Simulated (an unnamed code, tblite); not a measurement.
# BaCd$_{2}$O$_{3}$ with GFN2-xTB from a Python script

These are simulated results from tblite 0.8.0, not measurements. The cell was built from a prototype and was relaxed with r2SCAN in plane waves (unnamed code). It may be hypothetical. All runs are without spin polarisation.

It is tetragonal, I4/mmm (No. 139); conventional cell a = 3.654 Å, c = 14.396 Å, 16.02 Å³ an atom. Around Ba lie 6 O at 2.57–2.58 Å; around O lie 5 Cd at 2.17–2.59 Å and 1 Ba at 2.57 Å; around Cd lie 6 O at 2.17–2.59 Å; around O lie 2 Cd at 2.46 Å and 4 Ba at 2.58 Å.

tblite solves periodic systems at the zone centre alone, so the script builds a cluster of 3×3×1 conventional cells (108 atoms), which folds in a coarse mesh of k points.

The script, run.py:

```python
import json
from ase import Atoms
from ase.build import make_supercell
from ase.units import Bohr, GPa, Hartree
from tblite.interface import Calculator

atoms = Atoms(['Ba', 'O', 'Cd', 'O', 'Cd', 'O'],
              cell=[[-1.82710098, 1.82710098, 7.1979829], [1.82710098, -1.82710098, 7.1979829], [1.82710098, 1.82710098, -7.1979829]],
              scaled_positions=[[0.0, 0.0, 0.0], [0.821643754, 0.821643754, 0.0], [0.329112203, 0.329112203, 0.0], [0.178356246, 0.178356246, 0.0], [0.670887797, 0.670887797, 0.0], [0.5, 0.5, 0.0]],
              pbc=True)
cluster = make_supercell(atoms, [[0, 3, 3], [3, 0, 3], [1, 1, 0]])
calc = Calculator('GFN2-xTB', cluster.numbers, cluster.positions / Bohr, lattice=cluster.cell[:] / Bohr, periodic=cluster.pbc)
calc.set('temperature', 0.02 / Hartree)
calc.set('max-iter', 150)
res = calc.singlepoint()
levels = res.get('orbital-energies') * Hartree
nv = round(res.get('orbital-occupations').sum() / 2)
cells = len(cluster) // len(atoms)
out = {'energy_per_cell': res.get('energy') * Hartree / cells, 'homo': levels[nv - 1], 'lumo': levels[nv],
       'stress': (-res.get('virial') * Hartree / cluster.get_volume() / GPa).tolist(), 'charges': res.get('charges')[:len(atoms)].tolist(), 'electrons': 2 * nv / cells}
json.dump(out, open('results.json', 'w'))
for key, value in out.items():
    print(key, value)
```

Command: `python run.py`.

The log:

```
------------------------------------------------------------
  cycle        total energy    energy error   density error
------------------------------------------------------------
      1     -216.3112992201  -2.1652682E+02   1.6642907E+00
      2     -124.2354694691   9.2075830E+01   3.1406080E+00
      3     -88.53699665757   3.5698473E+01   3.8779744E+00
      4     -175.2020883968  -8.6665092E+01   1.9166759E+00
      5     -252.4133345805  -7.7211246E+01   7.1268767E-01
      6     -251.2952781668   1.1180564E+00   1.2710719E-01
      7     -253.4527958755  -2.1575177E+00   1.5961184E-01
      8     -252.5626231776   8.9017270E-01   3.6993089E-01
      9     -251.7772631663   7.8536001E-01   4.5382628E-01
     10     -252.8170356916  -1.0397725E+00   3.4708105E-01
     11     -253.4976153745  -6.8057968E-01   1.1196519E-01
     12     -253.4396177308   5.7997644E-02   9.9150366E-02
     13     -253.5014767950  -6.1859064E-02   7.6170094E-02
     14     -253.5603878951  -5.8911100E-02   5.4616513E-02
     15     -253.6094854079  -4.9097513E-02   2.8132000E-02
     16     -253.6128857945  -3.4003866E-03   2.5397122E-02
     17     -253.6124459406   4.3985385E-04   2.5605202E-02
     18     -253.6110198282   1.4261124E-03   2.5236500E-02
     19     -253.6107071463   3.1268185E-04   2.0878319E-02
     20     -253.6137169828  -3.0098365E-03   1.8746068E-02
     21     -253.6130260350   6.9094784E-04   1.9446646E-02
     22     -253.6123915071   6.3452791E-04   1.4549087E-02
     23     -253.6152206079  -2.8291008E-03   1.0564785E-02
     24     -253.6151549603   6.5647574E-05   1.0778097E-02
     25     -253.6150188259   1.3613435E-04   9.6584619E-03
     26     -253.6146354506   3.8337528E-04   8.0659913E-03
     27     -253.6150265934  -3.9114272E-04   4.7719249E-03
     28     -253.6150766126  -5.0019246E-05   4.5271812E-03
     29     -253.6148987796   1.7783298E-04   4.5978702E-03
     30     -253.6149676230  -6.8843363E-05   4.2182371E-03
     31     -253.6150214999  -5.3876931E-05   4.0428543E-03
     32     -253.6150337349  -1.2234950E-05   3.3940218E-03
     33     -253.6151782644  -1.4452948E-04   2.1693886E-03
     34     -253.6152197863  -4.1521919E-05   2.0607761E-03
     35     -253.6152097859   1.0000414E-05   2.1263821E-03
     36     -253.6152424353  -3.2649467E-05   1.7823709E-03
     37     -253.6152737390  -3.1303715E-05   1.6928539E-03
     38     -253.6152549531   1.8785990E-05   1.6397735E-03
     39     -253.6152841052  -2.9152133E-05   1.6272540E-03
     40     -253.6153050842  -2.0979004E-05   1.5189318E-03
     41     -253.6153001105   4.9736998E-06   1.5734732E-03
     42     -253.6152756332   2.4477279E-05   1.8729411E-03
     43     -253.6153334066  -5.7773427E-05   1.4351314E-03
     44     -253.6153458305  -1.2423869E-05   1.2785135E-03
     45     -253.6153494512  -3.6206955E-06   1.1728516E-03
     46     -253.6153397985   9.6526698E-06   1.4439062E-03
     47     -253.6153589652  -1.9166657E-05   1.0949551E-03
     48     -253.6153260155   3.2949665E-05   1.3872636E-03
     49     -253.6153595585  -3.3543001E-05   8.5951873E-04
     50     -253.6153686670  -9.1084253E-06   6.6331907E-04
     51     -253.6153474816   2.1185343E-05   1.0640821E-03
     52     -253.6153524554  -4.9737903E-06   8.8457549E-04
     53     -253.6153712664  -1.8810992E-05   4.2645361E-04
     54     -253.6153717411  -4.7466938E-07   4.0646754E-04
     55     -253.6153696109   2.1302093E-06   4.7153873E-04
     56     -253.6153678477   1.7631701E-06   5.2424468E-04
     57     -253.6153702073  -2.3596408E-06   4.1951636E-04
     58     -253.6153716150  -1.4076796E-06   3.5663255E-04
     59     -253.6153721980  -5.8299804E-07   3.3445131E-04
     60     -253.6153716556   5.4243503E-07   3.5363892E-04
     61     -253.6153726157  -9.6015208E-07   3.1837764E-04
     62     -253.6153730920  -4.7629118E-07   2.9487399E-04
     63     -253.6153727830   3.0899935E-07   3.0791102E-04
     64     -253.6153734418  -6.5882625E-07   2.6039428E-04
     65     -253.6153740539  -6.1209019E-07   2.3179134E-04
     66     -253.6153742568  -2.0291552E-07   2.5678432E-04
     67     -253.6153742016   5.5288609E-08   2.5696456E-04
     68     -253.6153737754   4.2616452E-07   2.5877877E-04
     69     -253.6153748264  -1.0510392E-06   1.6269176E-04
     70     -253.6153747408   8.5670678E-08   1.6780096E-04
     71     -253.6153748069  -6.6107333E-08   1.5138504E-04
     72     -253.6153751078  -3.0091630E-07   9.9946394E-05
     73     -253.6153750925   1.5259815E-08   9.6258092E-05
     74     -253.6153750724   2.0166453E-08   1.0106716E-04
     75     -253.6153751063  -3.3961868E-08   1.0268567E-04
     76     -253.6153751585  -5.2196583E-08   1.0154639E-04
     77     -253.6153751014   5.7136759E-08   1.0870816E-04
     78     -253.6153751624  -6.0989038E-08   1.0587438E-04
     79     -253.6153751750  -1.2594654E-08   1.0407088E-04
     80     -253.6153751935  -1.8522115E-08   9.7605918E-05
     81     -253.6153752752  -8.1720401E-08   7.5187173E-05
     82     -253.6153753146  -3.9429324E-08   6.9167624E-05
     83     -253.6153753138   8.3798568E-10   6.8597667E-05
     84     -253.6153753229  -9.1350500E-09   6.8218319E-05
     85     -253.6153753245  -1.5231194E-09   7.1508559E-05
     86     -253.6153753039   2.0564983E-08   7.4898514E-05
     87     -253.6153753306  -2.6713394E-08   6.8100524E-05
     88     -253.6153753033   2.7308573E-08   7.2959070E-05
     89     -253.6153753300  -2.6671955E-08   6.5364453E-05
     90     -253.6153753696  -3.9594141E-08   4.2625563E-05
     91     -253.6153753681   1.5003820E-09   4.2973913E-05
     92     -253.6153753768  -8.7347303E-09   3.2069652E-05
     93     -253.6153753864  -9.6202939E-09   1.8527285E-05
------------------------------------------------------------

energy_per_cell -383.40143785302854
homo -12.919870549623997
lumo -12.919870492005128
stress [[-17.454385341605022, 1.323976266808455e-06, 2.1546214157505804e-06], [1.3239762668351656e-06, -17.45438534150322, 2.154607421769994e-06], [2.1546214158100544e-06, 2.1546074218037638e-06, -15.064275204457765]]
charges [0.44539734773085216, -0.46724647435897393, 0.46180536536586403, -0.46720892273838, 0.46179741536989405, -0.4345250957388427]
electrons 24.0
```

The cycle table is in hartree for the whole cluster, and the lines after it are in eV (the energy for one cell). The printed stress is in GPa and positive in compression, and the pressure is its mean diagonal.

GFN2-xTB gives no gap at the points read. On the same cell, plane-wave PBE (unnamed code, 10×10×10 k points and the special points) gives no gap (an overlap of 0.17 eV at the points read) and r2SCAN a gap of 0.27 eV; on shared hosts these took about 19 and 53 core-seconds on the 6-atom cell. Spin-orbit coupling, left out in all these runs, can cut or reorder the gap by tenths of an eV, up to about 1 eV with Pb or Bi.

The same script was run on cells scaled at fixed shape and fractional coordinates:

```json
{"volume (Å³/atom)": "14.10", "energy (meV/atom)": "-208.2", "pressure (GPa, positive in compression)": "-18.00", "gap (eV)": "0.00"}
{"volume (Å³/atom)": "15.06", "energy (meV/atom)": "-102.3", "pressure (GPa, positive in compression)": "-17.36", "gap (eV)": "0.00"}
{"volume (Å³/atom)": "16.02", "energy (meV/atom)": "0.0", "pressure (GPa, positive in compression)": "-16.66", "gap (eV)": "0.00"}
{"volume (Å³/atom)": "16.98", "energy (meV/atom)": "97.2", "pressure (GPa, positive in compression)": "-15.87", "gap (eV)": "0.00"}
{"volume (Å³/atom)": "17.94", "energy (meV/atom)": "191.9", "pressure (GPa, positive in compression)": "-15.92", "gap (eV)": "0.00"}
```

The minimum lies beyond the smallest of these volumes.

xTB was fitted mostly to molecules, and a small cluster samples few k points, so gaps, pressures and kinks along a curve can be far from a solid's.

Spin-orbit coupling is left out.
